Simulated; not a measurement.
The calculation used an electronic-structure code, DFT PBE, scalar-relativistic, plane waves, PAW, and for the lanthanide a 4f-in-core norm-conserving potential. Settings: cutoff 660 eV, Γ-centred meshes spaced at most about 0.3 Å⁻¹, and about 0.25 Å⁻¹ or finer for metals (2π included), Gaussian smearing. No spin polarisation.

All energies are static (0 K, no zero-point motion).

Question: Order these relaxed structures of NdSb by energy, lowest first, with the energy over the lowest of them.
A.

```cif
data_structure
_symmetry_space_group_name_H-M 'P4/mmm'
_symmetry_Int_Tables_number 123
_cell_length_a 4.1212
_cell_length_b 4.1212
_cell_length_c 3.4077
_cell_angle_alpha 90.000
_cell_angle_beta 90.000
_cell_angle_gamma 90.000
_cell_volume 57.88
loop_
_atom_site_label
_atom_site_type_symbol
_atom_site_symmetry_multiplicity
_atom_site_Wyckoff_symbol
_atom_site_fract_x
_atom_site_fract_y
_atom_site_fract_z
_atom_site_occupancy
Nd1 Nd 1 a 0.00000 0.00000 0.00000 1
Sb1 Sb 1 d 0.50000 0.50000 0.50000 1
```

B.

```cif
data_structure
_symmetry_space_group_name_H-M 'Cmcm'
_symmetry_Int_Tables_number 63
_cell_length_a 4.2615
_cell_length_b 12.0325
_cell_length_c 4.8182
_cell_angle_alpha 90.000
_cell_angle_beta 90.000
_cell_angle_gamma 90.000
_cell_volume 247.06
loop_
_atom_site_label
_atom_site_type_symbol
_atom_site_symmetry_multiplicity
_atom_site_Wyckoff_symbol
_atom_site_fract_x
_atom_site_fract_y
_atom_site_fract_z
_atom_site_occupancy
Nd1 Nd 4 c 0.50000 0.62469 0.75000 1
Sb1 Sb 4 c 0.50000 0.88695 0.75000 1
```

Answer: B (0 meV/atom), A (124 meV/atom). Forms: B Cmcm; A tetragonally distorted caesium chloride type, P4/mmm. Counting Sb atoms around Nd (those within 1.25 times the shortest such distance or 1.15 times the sum of covalent radii, 1.27 where that leaves under three; a plus sign parts nearer from farther groups): B has Nd 5+2; A has Nd 8. Origin: A, reached from a cell as deposited in COD; B, invented. The lowest form computed isn't among them: it has the rock salt type, space group Fm-3m (No. 225), 32.5 Å³/atom, is reached from a cell as deposited in COD and lies 142 meV/atom below the best shown.

These runs have no spin–orbit coupling, which can matter for Sb. Cells relaxed within their symmetry can be saddle points. Some candidate types were left out of the draw beforehand, so a known form may be missing.

The lanthanide is trivalent by construction, without f bands, f moments or other valences.
